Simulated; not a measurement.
**Structure search for Be₂ZnO₃**

All numbers below come from DFT PBE, scalar-relativistic, plane waves, PAW. Settings: cutoff 420 eV, Γ-centred meshes spaced at most about 0.3 Å⁻¹, and about 0.25 Å⁻¹ or finer for metals (2π included), Gaussian smearing. Spin is collinear in cells that carry moments; the others ran without spin or lost their moments.

Formation energies are uncorrected and refer to the elements' standard structures at the same level (O₂ as a molecule).

Temperature and zero-point effects are left out. Only the structures computed here compete, so a lower one can exist. No dispersion correction is applied, so the spacing and binding between layers, chains or molecules are poorly described (P-62m, P6/mmm at 11.5 Å³/atom, P6/mmm at 15.7 Å³/atom, P-6m2), and this can change margins and order among such cells. Kohn–Sham gaps at this level usually fall short of measured ones. The zero gap of P6/mmm at 11.5 Å³/atom, P4/mmm may come from the functional, which often closes small gaps. Another magnetic order may lie lower.

Invented guesses were relaxed alike, and ends that match in structure, energy and magnetic state were merged. ΔE counts from the first row. Coordination counts O atoms around Be and Zn (those within 1.25 times the shortest such distance or 1.15 times the sum of covalent radii, 1.27 where that leaves under three; a plus sign parts nearer from farther groups; the shortest distance is added where it exceeds 1.18 times the sum of covalent radii; a slash parts the counts of unlike sites). The ends were matched against large subsets of the Crystallography Open Database and the Materials Project, so a missing match doesn't prove that a structure is unreported.

```tsv
#	reached from	type and space group	atoms	Å³/atom	coordination	ΔE (meV/atom)	gap on mesh (eV)	moments	in databases
1	a cell proposed by chemical analogy	Cmc2_1 (No. 36)	12	8.4	Be 4, Zn 4	0	3.75	none	no match
2	a cell proposed by chemical analogy	Imm2 (No. 44)	6	8.5	Be 4, Zn 4	34	3.19	none	no match
3	a cell proposed by chemical analogy	Cc (No. 9)	12	8.5	Be 4, Zn 4	43	3.55	none	no match
4	a cell proposed by chemical analogy	I-4m2 (No. 119)	6	8.5	Be 4, Zn 4	66	3.08	none	no match
5	a relaxed cell, shaken at random and relaxed again	Cc (No. 9)	12	10.2	Be 3, Zn 4	106	3.39	none	no match
6	Be and Zn ordered on wurtzite sites	P6_3mc (No. 186)	12	8.6	Be 4, Zn 4	120	2.46	none	no match
7	a cell proposed by chemical analogy	P3m1 (No. 156)	6	8.6	Be 1+3/4, Zn 4	125	2.44	none	no match
8	random cell	P-62m (No. 189)	6	16.3	Be 3, Zn 3	128	3.66	none	no match
9	a relaxed cell, shaken at random and relaxed again	Pm (No. 6)	12	9.3	Be 4, Zn 4	139	2.95	none	no match
10	Be and Zn ordered on rock salt sites	P-3m1 (No. 164)	6	7.4	Be 6, Zn 6	478	3.52	none	no match
11	Be and Zn ordered on rock salt sites	I4/mmm (No. 139)	6	7.9	Be 1+4, Zn 6	553	2.45	none	no match
12	Zr2Al3Ni type (R-3m)	R-3m (No. 166)	6	12.6	Be 3, Zn 6	669	0.57	none	no match
13	RbAu3Se2 type (P-3m1), changed on relaxing	P6/mmm (No. 191)	6	11.5	Be 3, Zn 12 from 3.0 Å	860	0.00	none	no match
14	random cell	P6/mmm (No. 191)	6	15.7	Be 2, Zn 2	1025	1.98	none	no match
15	CeB2Ir3 type (P6/mmm)	P6/mmm (No. 191)	6	8.2	Be 6, Zn 12 from 2.7 Å	1160	0.00	none	no match
16	random cell	P4/mmm (No. 123)	6	9.2	Be 2, Zn 4	1222	0.00	parallel, 0.7 μB	no match
17	Ba2Si3Au type (P-6m2)	P-6m2 (No. 187)	6	10.3	Be 6 from 2.2 Å, Zn 3	2446	0.00	none	no match
```

The lowest: Space group Cmc2_1 (No. 36), orthorhombic, a = 8.720 Å, b = 5.012 Å, c = 4.634 Å. Around Be lie 4 O at 1.66–1.68 Å; Zn has 4 O at 1.99–2.02 Å; O on a site of symmetry 1 is surrounded by 3 Be at 1.66–1.68 Å and 1 Zn at 1.99 Å; O on a site of symmetry m has 2 Be at 1.67 Å and 2 Zn at 2.01–2.02 Å. Its energy over the elements is −2.271 eV/atom. Whether it is stable depends on the other phases of the system, which aren't compared here. An observed structure of this formula, if there is one, may be missing.

```
CELL_PARAMETERS angstrom
4.36012 -2.50590 0.00000
4.36012 2.50590 0.00000
0.00000 0.00000 4.63356
ATOMIC_POSITIONS crystal
Be 0.51373 0.83389 0.00494
Be 0.83389 0.51373 0.50494
Be 0.16611 0.48627 0.00494
Be 0.48627 0.16611 0.50494
Zn 0.18000 0.82000 0.49559
Zn 0.82000 0.18000 0.99559
O 0.54856 0.83575 0.36468
O 0.16425 0.45144 0.36468
O 0.78386 0.21614 0.42947
O 0.83575 0.54856 0.86468
O 0.45144 0.16425 0.86468
O 0.21614 0.78386 0.92947
```

The second: Space group Imm2 (No. 44), orthorhombic, a = 2.839 Å, b = 8.648 Å, c = 4.135 Å. Be has 4 O at 1.65–1.70 Å; Zn has 4 O at 1.97–1.98 Å; O on a site of symmetry m is surrounded by 3 Be at 1.66–1.70 Å and 1 Zn at 1.98 Å; around O on a site of symmetry mm2 lie 2 Be at 1.65 Å and 2 Zn at 1.97 Å. Counting O atoms around Be and Zn, the first and the second both have Be 4, Zn 4. Shaken at random and relaxed again, row 10 falls into row 4, 0.41 eV/atom lower, so it is a saddle point or a shallow minimum. Shaken at random and relaxed again, row 13 falls into row 5, 0.75 eV/atom lower, so it is a saddle point or a shallow minimum. Shaken at random and relaxed again, row 14 falls into row 9, 0.89 eV/atom lower, so it is a saddle point or a shallow minimum. Cells without such a test can be saddle points.

```yaml
crystal:
  lattice:
    - [-1.41931, 4.32420, 2.06757]
    - [1.41931, -4.32420, 2.06757]
    - [1.41931, 4.32420, -2.06757]
  atoms:
    - { symbol: Be, position: [0.33179, 0.00334, 0.32845] }
    - { symbol: Be, position: [0.67489, 0.00334, 0.67155] }
    - { symbol: Zn, position: [0.00776, 0.00776, 0.00000] }
    - { symbol: O, position: [0.46866, 0.27968, 0.18898] }
    - { symbol: O, position: [0.09070, 0.27968, 0.81102] }
    - { symbol: O, position: [0.67619, 0.17619, 0.50000] }
```

Some structure types and database cells were kept out of the candidates from the start, so a known form may be missing.
